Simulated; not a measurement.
All numbers below come from an electronic-structure code, DFT PBE, scalar-relativistic, plane waves, PAW. Settings: cutoff 420 eV, Γ-centred meshes spaced at most about 0.3 Å⁻¹, and about 0.25 Å⁻¹ or finer for metals (2π included), Gaussian smearing. No spin polarisation.

These are static total energies at zero pressure.

Compare these two cells of Zr2Te3O, each relaxed at this level.

A.

```xyz
6
Lattice="-2.9414 2.9414 4.8432 2.9414 -2.9414 4.8432 2.9414 2.9414 -4.8432" Properties=species:S:1:pos:R:3 pbc="T T T"
Zr    0.0000    0.0000    6.8036
Zr    0.0000    0.0000    2.8829
Te    2.9414    0.0000    2.4216
Te    0.0000    2.9414    2.4216
Te    0.0000    0.0000    0.0000
O     0.0000    0.0000    4.8432
```

B.

```xyz
6
Lattice="3.3840 0.0000 0.0000 0.0000 5.4031 0.0000 0.0000 0.0000 9.8753" Properties=species:S:1:pos:R:3 pbc="T T T"
Zr    0.0000    2.7015    9.2278
Zr    0.0000    0.0000    6.1004
Te    1.6920    0.0000    8.5647
Te    1.6920    0.0000    3.7306
Te    1.6920    2.7015    6.5418
O     1.6920    2.7015    0.3981
```

Question: Which is lower in energy, and by how much?

Answer: A is lower, by 74 meV/atom. A has space group I4/mmm (No. 139), 27.9 Å³/atom and no gap on its mesh; B has space group Pmm2 (No. 25), 30.1 Å³/atom and no gap. Counting O or Te atoms around Zr (for each partner element, those within 1.25 times its shortest distance or 1.15 times the sum of covalent radii, where it is the nearest in units of that sum or under 1.3; a plus sign parts groups by distance over the sum of covalent radii; a slash parts the counts of unlike sites), A has Zr 1+5 and B has Zr 2+6/8. In A, around Zr lie 1 O at 1.96 Å and 5 Te at 2.88–2.98 Å; Te on a site of symmetry -4m2 is surrounded by 4 Zr at 2.98 Å; O is surrounded by 2 Zr at 1.96 Å; 1 more site not described. In B, Zr on its first site is surrounded by 2 O at 1.99 Å and 6 Te at 3.17–3.26 Å; Te on its first site is surrounded by 2 Zr at 2.99 Å, 2 O at 3.20 Å, 4 Zr at 3.26 Å and 4 Te at 3.37–3.38 Å; O has 2 Zr at 1.99 Å, 2 Te at 3.20 Å, 2 O at 3.38 Å and 1 Te at 3.73 Å; 3 more sites not described. Both come from invented guesses.

Weakly bound directions are ill-defined at this level, which has no dispersion term (Pmm2), and this can change margins and order among such cells. Spin–orbit coupling, which can matter for Te, is left out. Cells relaxed within their symmetry can be saddle points.
